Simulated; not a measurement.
**Relaxing platinum (diamond)**

Level of theory: DFT, BLYP, plane waves (420 eV) with PAW, scalar-relativistic. (PAW data from PBE, frozen cores regenerated.)

k-point mesh 10×10×10, Fermi-Dirac smearing 0.1 eV, no spin polarisation. Cell and atoms relax.

Starting structure:

```yaml
crystal:
  lattice:
    - [0.00000, 2.73141, 2.73141]
    - [2.73141, 0.00000, 2.73141]
    - [2.73141, 2.73141, 0.00000]
  atoms:
    - { symbol: Pt, position: [0.12500, 0.12500, 0.12500] }
    - { symbol: Pt, position: [0.87500, 0.87500, 0.87500] }
```

Q: The pressure at the start is 39.6 GPa. By how much does the volume change?

A: From 20.38 to 25.57 Å³ per atom, 25.5 %. The final cell has a = 5.892 Å.

Q: How much energy does the relaxation gain?

A: 506.2 meV per atom.

Path of the relaxation (the plane waves are chosen anew near the end, which can shift the energy a little):

| step | E − E(final) (meV/atom) | V (Å³/atom) | P (GPa) | max force (eV/Å) |
| --- | --- | --- | --- | --- |
| 0 | 506.25 | 20.378 | 39.56 | 0.000 |
| 1 | 60.13 | 23.506 | 10.00 | 0.000 |
| 2 | 9.64 | 24.791 | 3.02 | 0.000 |
| 3 | 3.37 | 25.529 | -0.13 | 0.000 |
| 4 | 3.35 | 25.495 | 0.00 | 0.000 |
| 5 | 0.07 | 25.495 | 0.29 | 0.000 |
| 6 | 0.01 | 25.568 | 0.02 | 0.000 |
| 7 | 0.00 | 25.568 | 0.02 | 0.000 |

Cost: the BLYP relaxation behind this (2 atoms in its input) needed 8.8 s of wall time on 2 threads of Arm Neoverse V1. Command: `dft run input.yaml --threads 2 --pin off --max-ram 5120MiB --backend cpu --events-out ev --progress --plain --runs-dir out`. The host was shared, so the time is rough. The program was a development build.
